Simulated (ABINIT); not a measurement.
The system is Al2BP.

```
CELL_PARAMETERS angstrom
3.43099 0.00000 0.00000
-1.71550 2.97133 0.00000
0.00000 0.00000 6.67475
ATOMIC_POSITIONS crystal
Al 0.33333 0.66667 0.92994
Al 0.66667 0.33333 0.47349
B 0.33333 0.66667 0.61861
P 0.66667 0.33333 0.11889
```

The cell was built by a generator and needn't be a form met in nature.

Program: ABINIT 10.8.3 (patched build). Alike in all runs: task single point; no spin polarisation; cell as given; k mesh 7 × 7 × 3; cutoff (eV) 1034; smearing fermi-dirac 0.05 eV.

Question: Order these runs on this cell by their pressure, lowest first.
A. level PBE; potentials or basis PseudoDojo NC SR PBE v0.5 standard
B. level LDA; potentials or basis PseudoDojo NC SR LDA v0.4 stringent
C. level PBEsol; potentials or basis PseudoDojo NC SR PBEsol v0.4 stringent

Answer: B (-1.7 GPa), C (0.6 GPa), A (2.4 GPa).

Not every run made on this cell is shown here.

Time and hardware: 3 timed runs behind this (inputs of 4 atoms) took 71 to 88 s of wall time each, on one thread of various AMD EPYC, Arm Neoverse and Intel Xeon processors. The hosts were shared with other jobs.
